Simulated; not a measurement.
Ordered cells of (Al,Ga)N on the wurtzite lattice and the end members AlN and GaN in the same lattice type (10.40 and 11.37 Å³ an atom), all relaxed with r2SCAN; x is the share of Ga. Simulated, non-magnetic, generated structures, which need not be known phases.

Al3GaN4 (P3m1, 8 atoms):
Space group P3m1 (No. 156). a = 3.125 Å, b = 3.125 Å, c = 10.073 Å, α = 90.00°, β = 90.00°, γ = 120.00°
```json
{"atom": "Al", "site": "1b", "symmetry": "3m.", "x": "0.3333", "y": "0.6667", "z": "0.0019"}
{"atom": "Al", "site": "1b", "symmetry": "3m.", "x": "0.3333", "y": "0.6667", "z": "0.4951"}
{"atom": "Al", "site": "1c", "symmetry": "3m.", "x": "0.6667", "y": "0.3333", "z": "0.2487"}
{"atom": "Ga", "site": "1c", "symmetry": "3m.", "x": "0.6667", "y": "0.3333", "z": "0.7494"}
{"atom": "N", "site": "1b", "symmetry": "3m.", "x": "0.3333", "y": "0.6667", "z": "0.1902"}
{"atom": "N", "site": "1b", "symmetry": "3m.", "x": "0.3333", "y": "0.6667", "z": "0.6833"}
{"atom": "N", "site": "1c", "symmetry": "3m.", "x": "0.6667", "y": "0.3333", "z": "0.4369"}
{"atom": "N", "site": "1c", "symmetry": "3m.", "x": "0.6667", "y": "0.3333", "z": "0.9445"}
```

AlGaN2 (P3m1, 4 atoms):
Space group P3m1 (No. 156). a = 3.143 Å, b = 3.143 Å, c = 5.093 Å, α = 90.00°, β = 90.00°, γ = 120.00°
```tsv
atom	site	symmetry	x	y	z
Al	1b	3m.	0.3333	0.6667	0.9973
Ga	1c	3m.	0.6667	0.3333	0.4993
N	1b	3m.	0.3333	0.6667	0.3690
N	1c	3m.	0.6667	0.3333	0.8844
```

AlGaN2 (Pmn2_1, 8 atoms):
Space group Pmn2_1 (No. 31). a = 3.144 Å, b = 5.445 Å, c = 5.087 Å, α = 90.00°, β = 90.00°, γ = 90.00°

| atom | site | symmetry | x | y | z |
| --- | --- | --- | --- | --- | --- |
| Al | 2a | m.. | 0.0000 | 0.0812 | 0.0023 |
| Ga | 2a | m.. | 0.5000 | 0.5857 | 0.0014 |
| N | 2a | m.. | 0.0000 | 0.0751 | 0.6280 |
| N | 2a | m.. | 0.5000 | 0.5907 | 0.6183 |

AlGa3N4 (P3m1, 8 atoms):
Space group P3m1 (No. 156). a = 3.163 Å, b = 3.163 Å, c = 10.278 Å, α = 90.00°, β = 90.00°, γ = 120.00°

| atom | site | symmetry | x | y | z |
| --- | --- | --- | --- | --- | --- |
| Al | 1b | 3m. | 0.3333 | 0.6667 | 0.9989 |
| Ga | 1b | 3m. | 0.3333 | 0.6667 | 0.4994 |
| Ga | 1c | 3m. | 0.6667 | 0.3333 | 0.2467 |
| Ga | 1c | 3m. | 0.6667 | 0.3333 | 0.7525 |
| N | 1b | 3m. | 0.3333 | 0.6667 | 0.1830 |
| N | 1b | 3m. | 0.3333 | 0.6667 | 0.6896 |
| N | 1c | 3m. | 0.6667 | 0.3333 | 0.4368 |
| N | 1c | 3m. | 0.6667 | 0.3333 | 0.9433 |

Q: How far does each cell lie from the end members in energy and in volume?

A:
```json
{"cell": "Al3GaN4 (P3m1, 8 atoms)", "x": "0.250", "energy above the end members (meV/atom)": "+5", "volume against the straight line (%)": "0.0"}
{"cell": "AlGaN2 (P3m1, 4 atoms)", "x": "0.500", "energy above the end members (meV/atom)": "+8", "volume against the straight line (%)": "+0.1"}
{"cell": "AlGaN2 (Pmn2_1, 8 atoms)", "x": "0.500", "energy above the end members (meV/atom)": "+4", "volume against the straight line (%)": "0.0"}
{"cell": "AlGa3N4 (P3m1, 8 atoms)", "x": "0.750", "energy above the end members (meV/atom)": "+5", "volume against the straight line (%)": "0.0"}
```
The energies are static r2SCAN values for these orderings, counted from the weighted end members.

Timing: 22 of the runs behind this (inputs of 4 to 8 atoms) took 2.1 to 68 s of wall time each (median 17 s), on 2 to 4 threads of various AMD EPYC, Arm Neoverse and Intel Xeon processors. Among them: r2SCAN single point (5 runs), 3.9 to 18 s each; r2SCAN relaxation (5 runs), 14 to 48 s each. Launch command of the longest: `dft run input.yaml --threads 2 --pin off --max-ram 2211MiB --backend cpu --events-out ev --progress --plain --runs-dir out`. Each time covers all that its run computed. The hosts were shared, and the program was a development build.
